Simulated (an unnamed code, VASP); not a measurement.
# One calculation of TlBr, two programs

```
Tl Br
1.0
     3.99491    0.00000    0.00000
     0.00000    3.99491    0.00000
     0.00000    0.00000    4.06482
Tl Br
1 1
Direct
  0.00000 0.00000 0.00000
  0.50000 0.50000 0.50000
```

Change from the starting cell: uniaxial_z strain +1.8%.

Alike in both runs: task single point; functional PBE; k mesh 6 × 6 × 6; occupations fermi-dirac, width 0.02 eV; no spin polarisation.

```csv
,VASP,unnamed code
version,VASP 6.6.1,unnamed code
potentials or method,"VASP PAW PBE potentials, release 64 (Tl_d, Br)","plane waves, PAW"
plane-wave cutoff (eV),520,420
valence electrons in the cell,20,20
```

```csv
,VASP,unnamed code,unnamed code less VASP
gap on the k mesh at the Fermi level (eV),1.87,1.86,-0.006
pressure (GPa),0.5,0.5,+0.04
largest component of the traceless stress (GPa),0.28,0.28,-0.001
```

Caveats: spin-orbit coupling is left out, which as a rule narrows the gap of such compounds by several tenths of an eV. A k mesh can miss the band edges.

Cost of the runs:

- unnamed code: 4.2 s of wall time on 4 threads (processor not recorded), started by `dft run input.yaml --threads 4 --pin off --max-ram 3686MiB --backend cpu --events-out ev --progress --plain --runs-dir out`.

Each run was timed once on a shared host, so it is rough. A run may also have computed things that aren't shown. The unnamed code was a development build. These times show the scale of the cost.
